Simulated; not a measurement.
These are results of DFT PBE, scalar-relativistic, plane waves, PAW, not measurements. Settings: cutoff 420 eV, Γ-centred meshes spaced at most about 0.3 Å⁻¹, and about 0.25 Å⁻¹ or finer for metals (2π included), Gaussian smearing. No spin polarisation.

Temperature and zero-point effects are left out.

Compare these two cells of Li3Y, each relaxed at this level.

A.

```
Li Y
1.0
     5.15907   -5.28272    0.00000
     5.15907    5.28272    0.00000
     0.00000    0.00000    3.44767
Li Y
6 2
Cartesian
  5.1591 4.1846 0.8619
  5.1591 -4.1846 2.5857
  2.3894 1.2752 0.8619
  7.9288 -1.2752 2.5857
  2.3894 -1.2752 2.5857
  7.9288 1.2752 0.8619
  5.1591 -1.4629 0.8619
  5.1591 1.4629 2.5857
```

B.

```
Li Y
1.0
     5.61240    0.00000    0.00000
     0.00000    5.61240    0.00000
     0.00000    0.00000    5.61240
Li Y
6 2
Cartesian
  0.0000 2.8062 1.4031
  0.0000 2.8062 4.2093
  1.4031 0.0000 2.8062
  4.2093 0.0000 2.8062
  2.8062 4.2093 0.0000
  2.8062 1.4031 0.0000
  0.0000 0.0000 0.0000
  2.8062 2.8062 2.8062
```

Problem. Which form is favoured at zero pressure, and by what margin per atom?

Solution. A is lower, by 59 meV/atom. A has space group Cmcm (No. 63), 23.5 Å³/atom and no gap on its mesh; B has the A15 type, space group Pm-3n (No. 223), 22.1 Å³/atom and no gap. Counting all near atoms (those within 1.25 times the shortest distance at each site; a plus sign parts nearer from farther groups), A has Li 12, Y 12+2 and B has Li 2+12, Y 12. The lower one is the more open, so pressure narrows the difference. Even the lower one lies +0.10 eV/atom against the reference forms of the elements (uncorrected), so neither is stable at this level. In A, Li on a site of symmetry m2m has 6 Li at 2.79–2.95 Å, 2 Y at 3.22 Å and 4 Li at 3.37–3.45 Å; Li on a site of symmetry m has 9 Li at 2.95–3.45 Å, 2 Y at 3.27 Å, 1 Y at 3.49 Å and 1 Y at 3.89 Å; around Y lie 6 Li at 3.22–3.27 Å, 4 Y at 3.40–3.45 Å, 2 Li at 3.49 Å and 2 Li at 3.89 Å. In B, around Li lie 2 Li at 2.81 Å, 4 Y at 3.14 Å and 8 Li at 3.44 Å; Y has 12 Li at 3.14 Å. Both come from invented guesses.

Cells relaxed within their symmetry can be saddle points.
